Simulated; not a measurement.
# LaHg (CsCl type): zero-pressure volume and bulk modulus with LDA

One table from this session's results is given with a row withheld; the runs are named, their logs left out.

Program: an electronic-structure code. Level of theory: DFT LDA, scalar-relativistic, plane waves, PAW. These are calculated values, not measurements.

### The system as given

It takes space group Pm-3m (No. 221, cubic). Conventional cell: a = 3.837 Å, b = 3.837 Å, c = 3.837 Å, α = 90.00°, β = 90.00°, γ = 90.00°. La (site symmetry m-3m) has 8 Hg at 3.32 Å as nearest neighbours. Hg (site symmetry m-3m) has 8 La at 3.32 Å as nearest neighbours.

Structure file:

```cif
data_structure
_symmetry_space_group_name_H-M 'P 1'
_symmetry_Int_Tables_number 1
_cell_length_a 3.8370
_cell_length_b 3.8370
_cell_length_c 3.8370
_cell_angle_alpha 90.000
_cell_angle_beta 90.000
_cell_angle_gamma 90.000
_cell_volume 56.49
loop_
_atom_site_label
_atom_site_type_symbol
_atom_site_fract_x
_atom_site_fract_y
_atom_site_fract_z
_atom_site_occupancy
La1 La 0.00000 0.00000 0.00000 1
Hg1 Hg 0.50000 0.50000 0.50000 1
```

An earlier run on this cell at PBE gave 3.61 GPa at 28.245 Å³/atom (8×8×8 mesh), no gap. The cell is compressed at this level.

Set-up of the first run:

input.yaml

```yaml
crystal:
  lattice:
    - [3.8369977981, 0.0, 0.0]
    - [0.0, 3.8369977981, 0.0]
    - [0.0, 0.0, 3.8369977981]
  atoms:
    - { symbol: La, position: [0.0, 0.0, 0.0] }
    - { symbol: Hg, position: [0.5, 0.5, 0.5] }
basis:
  ecutwfc: 420
  ecutrho_ratio: 4
kpoints:
  mp_grid: { grid: [8, 8, 8] }
hamiltonian:
  xc: lda
scf:
  occupations: { method: gaussian, width: 0.05 }
output:
  forces: true
  stress: true
  eigenvalues: true
```

The run is started by

```console
$ dft run input.yaml --threads 4 --pin off --max-ram 6144MiB --backend cpu --events-out ev --progress --plain --runs-dir out
```

Steps of the session up to this table: At the given cell; Stepping to 27.901 Å³/atom; Stepping to 27.394 Å³/atom; Volume × 0.98 of the new zero; Volume × 1.02 of the new zero; Volume × 0.96 of the new zero; Volume × 1.04 of the new zero.

One of the session's tables, all rows but one given; the rest of the session is left out.

It belongs to the step «Energy and pressure against volume». 

```
volume (Å³/atom)  energy (meV/atom)  pressure (GPa)
          26.298               9.13            2.84
          26.846               2.14            1.34
          27.394               0.00            0.00
          27.942                  ?               ?
          28.490               8.26           -2.30
```

Q: Estimate the row for volume (Å³/atom) = 27.942 from the others.

Worked estimate for «energy (meV/atom)». A straight line through the neighbours (27.394, 0.00) and (28.490, 8.26) gives 0.00 + (8.26 − 0.00) × (27.942 − 27.394) / (28.490 − 27.394) = 4.13; a parabola fitted to 3 rows on both sides gives 2.04.

The run gave: energy (meV/atom): 2.19; pressure (GPa): -1.21. In «energy (meV/atom)» the line misses by +1.94 and the parabola by -0.15.

Wall times with 2 atoms in the input, where recorded: PBE single point, 0.77 s; LDA single point (7 runs), 0.79 to 0.82 s each. They ran on 4 threads of Arm Neoverse V1. Each time covers all that its run computed. The hosts were shared with other jobs. The program was a development build.
